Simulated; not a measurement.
# Structures of Ge$_{3}$Pt: which is lowest?

Plane-wave DFT with scalar-relativistic PAW potentials, cutoff 420 eV, Γ-centred meshes chosen by cell and gap, Gaussian smearing with energies taken to zero width. Every cell was relaxed (cell and atoms) in a run of its own, within the symmetry of its start. Functional: PBE.

Relaxed structures (starts from databases or built by putting these elements on another compound's sites):
A. Pm-3n, 8 atoms in the computed cell, a = 5.245 Å; sites (symmetry × multiplicity) Ge -4m.2 × 6, Pt m-3. × 2; start: built
B. Pm-3m, 4 atoms in the computed cell, a = 4.148 Å; sites (symmetry × multiplicity) Ge 4/mm.m × 3, Pt m-3m × 1; start: built
C. Fm-3m, 4 atoms in the computed cell, a = 6.567 Å; sites (symmetry × multiplicity) Ge -43m × 8 + m-3m × 4, Pt m-3m × 4; start: built
D. P6_3/mmc, 8 atoms in the computed cell, a = 4.648 Å, c = 8.040 Å; sites (symmetry × multiplicity) Ge -6m2 × 2 + 3m. × 4, Pt -6m2 × 2; start: built

**Question.** Rank them by energy. Could pressure change the order?

**Answer.**
| structure | group | E − E(lowest) (meV/atom) | V (Å³/atom) | gap on mesh (eV) |
| --- | --- | --- | --- | --- |
| D | P6_3/mmc | 0.0 | 18.80 | 0.00 |
| C | Fm-3m | 60 | 17.70 | 0.00 |
| A | Pm-3n | 71 | 18.04 | 0.00 |
| B | Pm-3m | 79 | 17.84 | 0.00 |

D is lowest, 60 meV/atom under C. C is denser by 1.10 Å³/atom, so pressure favours it: ΔE/ΔV, with ΔE in eV and 1 eV/Å³ = 160.2 GPa, gives about 9 GPa for equal enthalpy if both cells were rigid, a rough figure since the two compress differently. Other structures may lie lower than all of these, and vibrations aren't counted.

Spin-orbit coupling is left out, which matters for the bands of heavy elements.

Timing: 4 timed runs behind this (PBE cell relaxation; inputs of 4 to 8 atoms) took 38 s to 2.3 min of wall time each, on one thread of Intel Xeon 6975P-C (Granite Rapids) or Intel Xeon Platinum 8375C (Ice Lake). Launch command: `dft run input.yaml --threads 1 --pin off --max-ram 2560MiB --backend cpu --events-out ev --progress --plain --runs-dir out`. The hosts were shared, and the program was a development build.
